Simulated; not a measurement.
## MgZr2N2: a bulk modulus from differences

It was reached by relaxing an invented guess, and it needn't be the stable form of this composition.

These are results of DFT PBE, scalar-relativistic, plane waves, PAW, not measurements. The final run on the 5-atom cell used 420 eV, a Γ-centred 14×14×14 mesh, 0.10 eV smearing and no spin polarisation.

```
Mg Zr N
1.0
    -1.61954    1.61954    6.66904
     1.61954   -1.61954    6.66904
     1.61954    1.61954   -6.66904
Mg Zr N
1 2 2
Direct
  0.00000 0.00000 0.00000
  0.66757 0.66757 0.00000
  0.33243 0.33243 0.00000
  0.83436 0.83436 0.00000
  0.16564 0.16564 0.00000
```

The cell was set to several volumes, with shape and atoms relaxed at each where symmetry leaves them free. Pressure is positive in compression, and energies count from the lowest row. No row has a gap on its mesh.

| row | V (Å³/atom) | P (GPa) | ΔE (meV/atom) |
| --- | --- | --- | --- |
| 1 | 12.315 | 24.11 | 112.2 |
| 2 | 12.734 | 16.48 | 59.3 |
| 3 | 13.154 | ? | ? |
| 4 | 13.574 | 4.65 | 5.8 |
| 5 | 13.994 | 0.00 | 0.0 |
| 6 | 14.414 | -3.79 | 5.3 |
| 7 | 14.834 | -6.21 | 18.1 |
| 8 | 15.393 | -8.55 | 44.1 |

Question: Find B = −V·ΔP/ΔV from rows 4 and 6 and from rows 1 and 2, and from the two its slope B′ and its value B0 at zero pressure.

Answer: Rows 4 and 6 give −(13.574 + 14.414)/2 × (-3.79 − (4.65))/(14.414 − 13.574) = 140.6 GPa at a mean pressure of 0.43 GPa. Rows 1 and 2 give −(12.315 + 12.734)/2 × (16.48 − (24.11))/(12.734 − 12.315) = 228.1 GPa at a mean pressure of 20.30 GPa. So B′ = (228.1 − 140.6)/(20.30 − (0.43)) = 4.40 and B0 = 140.6 − 4.40 × (0.43) = 138.7 GPa. A third-order Birch–Murnaghan fit to all the energies gives B0 = 128.7 GPa and B′ = 6.2.

Question: Estimate the pressure and energy of row 3.

Answer: From row 5, V0 = 13.994 × (1 + (0.00)/138.7) = 13.994 Å³/atom. Murnaghan's form P = (B0/B′)·[(V0/V)^B′ − 1] gives (138.7/4.40) × [(13.994/13.154)^4.40 − 1] = 9.87 GPa; the computed pressure is 10.10 GPa, so the estimate is off by -0.23 GPa. The work of compression from row 4, with the mean of the two pressures, gives ΔE = 5.8 + (9.87 + 4.65)/2 × (13.574 − 13.154)/160.2 × 1000 = 24.8 meV/atom (1 eV/Å³ = 160.2 GPa); the computed value is 25.0 meV/atom.

All volumes keep the k mesh of the relaxed cell. A later test with randomly moved atoms came back to the same energy, though modes that don't fit the test's cell weren't probed.

Wall-clock times with 5 atoms in the input, where recorded: PBE cell relaxation (2 runs), 23 s to 2.5 min each; PBE fixed-volume relaxation (7 runs), 2 to 4.7 min each. They ran on one thread of Arm Neoverse V1. Launch command: `dft run input.yaml --threads 1 --pin off --max-ram 2560MiB --backend cpu --events-out ev --progress --plain --runs-dir out`. Each time covers all that its run computed. The hosts were shared, so the times are rough. The program was a development build.
